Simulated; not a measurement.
**Kick test of a cell of TiMo**

It was reached by relaxing an invented guess, and it needn't be the stable form of this composition.

Computed with an electronic-structure code, DFT PBE, scalar-relativistic, plane waves, PAW. Settings: cutoff 420 eV, Γ-centred mesh 18×18×10 on the computed 2-atom cell, Gaussian smearing of 0.10 eV; no spin polarisation.

The cell below (2 atoms, space group Cmmm (No. 65)) is relaxed within its symmetry.

```
Ti Mo
1.0
     1.58889   -2.33583    0.00000
     1.58889    2.33583    0.00000
     0.00000    0.00000    4.29979
Ti Mo
1 1
Direct
  0.50000 0.50000 0.50000
  0.00000 0.00000 0.00000
```

For the test a repeat of it with 8 atoms (edges 2.83, 5.31, 8.60 Å) was strained at random (σ = 1.5 % a component), the atoms were moved at random (σ = 0.10 Å), and all was relaxed again on a coarse 8×4×4 mesh (in the run’s order of axes) with 0.20 eV smearing, with no symmetry imposed.

**Question.** Is the structure stable against such a distortion?

**Answer.** It returns, within 1 meV/atom of the unmoved cell on that mesh and with the same symmetry when read at 0.1 Å (P2_1/c at 0.01 Å, so small strains and shifts remain). So it is stable against the distortions that fit this cell and that this random move excites. Modes that don't fit the cell aren't tested.

Wall times, where recorded: PBE single point (8 atoms), 28 s; PBE cell relaxation (2 runs, 2 to 8 atoms), 2 to 7.4 min each. They ran on one thread of Arm Neoverse V1. Launch command: `dft run input.yaml --threads 1 --pin off --max-ram 2560MiB --backend cpu --events-out ev --progress --plain --runs-dir out`. This isn't a like-for-like benchmark. The hosts were shared, and the program was a development build.
